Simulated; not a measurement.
**Two states of MnSe**

```yaml
crystal:
  lattice:
    - [5.43749, 2.71874, 2.71874]
    - [2.71874, 5.43749, 2.71874]
    - [2.71874, 2.71874, 5.43749]
  atoms:
    - { symbol: Mn, position: [0.00000, 0.00000, 0.00000] }
    - { symbol: Mn, position: [0.50000, 0.50000, 0.50000] }
    - { symbol: Se, position: [0.25000, 0.25000, 0.25000] }
    - { symbol: Se, position: [0.75000, 0.75000, 0.75000] }
```

Method: PBE; PAW, plane waves to 420 eV, 6×6×6 Γ-centred mesh, fermi-dirac occupations (width 0.1 eV), atoms fixed.

State A: Mn1 down, Mn2 up (collinear spin). State B: Mn1 up, Mn2 up (collinear spin).

Problem. Which state is lower, and how do they differ?

Solution. State A is lower by 58.8 meV an atom at zero smearing; in free energy at this smearing B lies +51.1 meV an atom from A.

```csv
state,free energy (meV/atom),largest moment in a small sphere (μB),net moment (μB/cell),gap on mesh (eV),pressure (GPa),largest force (eV/Å)
A,0.0,4.20,0.00,0.65,-1.4,0.00
B,51.1,4.24,9.32,metal,-1.7,0.00
```

Origin: a known structure type with other elements, at an estimated volume, so it need not be a known compound. Caveats: the k mesh is coarse if the cell is a metal.

Of two timed runs behind this (inputs of 4 atoms), the shorter took 32 s of wall time and the longer 78 s, on one thread (processor not recorded). The program was a development build.
